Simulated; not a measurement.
# Ti₇Si₆N₇: short dynamics, then relaxation

A packing of 20 atoms, thrown in at random and pushed apart as soft spheres with like charges further apart (7 N, 6 Si, 7 Ti) went through Langevin stages in a fixed cell of 12.96 Å³/atom, at one k point, without spin and with a Fermi–Dirac width of kT (0.05 eV at least). Computed with DFT PBE, scalar-relativistic, plane waves, PAW.

```tsv
thermostat (K)	duration (fs)	friction (1/fs)	cutoff (eV)	mean T (K)	mean P (GPa)	mean square displacement (Å²)
4000	48	0.030	320	4161	9.2	0.44
4000	286	0.005	420	3528	16.2	2.27
2880	290	0.005	420	2805	15.1	2.00
1600	230	0.015	420	1755	6.9	0.64
300	130	0.015	420	399	1.9	0.10
```

Means run over the second half of a stage; pressure includes the kinetic part; displacements count from the stage's start, the atoms' common shift taken off.

Cell and atoms were then relaxed on coarser meshes and computed once more: Settings: cutoff 420 eV, Γ-centred mesh 5×6×6 on the computed 20-atom cell, Gaussian smearing of 0.10 eV; no spin polarisation.

Q: What structure is left?

A: One draw of many: 12.92 Å³/atom with no gap on the mesh, 0.68 eV/atom below the elements' standard states (static lattices, no corrections for gases) (a random packing after short dynamics, relaxed).

Counting as bonded all pairs within 1.2 times the summed covalent radii, but none from a metal cation to another cation:

```json
{"atom → neighbour": "N → Si", "mean count": "0.86", "mean length (Å)": "1.82", "spread (Å)": "0.05"}
{"atom → neighbour": "N → Ti", "mean count": "3.43", "mean length (Å)": "2.07", "spread (Å)": "0.09"}
{"atom → neighbour": "Si → N", "mean count": "1.00", "mean length (Å)": "1.82", "spread (Å)": "0.05"}
{"atom → neighbour": "Si → Si", "mean count": "2.00", "mean length (Å)": "2.50", "spread (Å)": "0.10"}
{"atom → neighbour": "Ti → N", "mean count": "3.43", "mean length (Å)": "2.07", "spread (Å)": "0.09"}
```

Angles between all pairs of such bonds at an atom (mean ± spread): 108 ± 26° at N, 108 ± 23° at Si, 110 ± 24° at Ti.

```yaml
crystal:
  lattice:
    - [7.03501, 0.38334, -0.04817]
    - [0.42738, 6.09309, -0.13294]
    - [-0.04840, -0.13751, 6.05678]
  atoms:
    - { symbol: Si, position: [0.78064, 0.99375, 0.96720] }
    - { symbol: Si, position: [0.86948, 0.58246, 0.82497] }
    - { symbol: Si, position: [0.52895, 0.75458, 0.11613] }
    - { symbol: Si, position: [0.07869, 0.94047, 0.18654] }
    - { symbol: Si, position: [0.26673, 0.13418, 0.95180] }
    - { symbol: Si, position: [0.00280, 0.15453, 0.70793] }
    - { symbol: Ti, position: [0.57438, 0.34083, 0.85016] }
    - { symbol: Ti, position: [0.72984, 0.00203, 0.38069] }
    - { symbol: Ti, position: [0.48191, 0.42445, 0.37831] }
    - { symbol: Ti, position: [0.23320, 0.60093, 0.98422] }
    - { symbol: Ti, position: [0.11723, 0.63438, 0.51401] }
    - { symbol: Ti, position: [0.52689, 0.83298, 0.70649] }
    - { symbol: Ti, position: [0.94824, 0.36518, 0.20517] }
    - { symbol: N, position: [0.21763, 0.43245, 0.26757] }
    - { symbol: N, position: [0.93546, 0.40391, 0.56655] }
    - { symbol: N, position: [0.01705, 0.95921, 0.47909] }
    - { symbol: N, position: [0.62908, 0.71343, 0.38136] }
    - { symbol: N, position: [0.67408, 0.23495, 0.15097] }
    - { symbol: N, position: [0.35856, 0.58466, 0.67560] }
    - { symbol: N, position: [0.53962, 0.15419, 0.57119] }
```

The final mesh leaves forces up to 0.21 eV/Å and stresses up to 0.3 GPa: the relaxation ran on a coarser mesh, so the cell's shape, its bonds and its energy belong partly to that mesh.

Spin polarisation was left out, and a magnetic state may lie lower.

Cost: 6 runs of about 66 core-minutes in all (earlier runs that led there not counted), on Intel Xeon Processor @ 2.50GHz (Skylake/Cascade Lake) (shared hosts).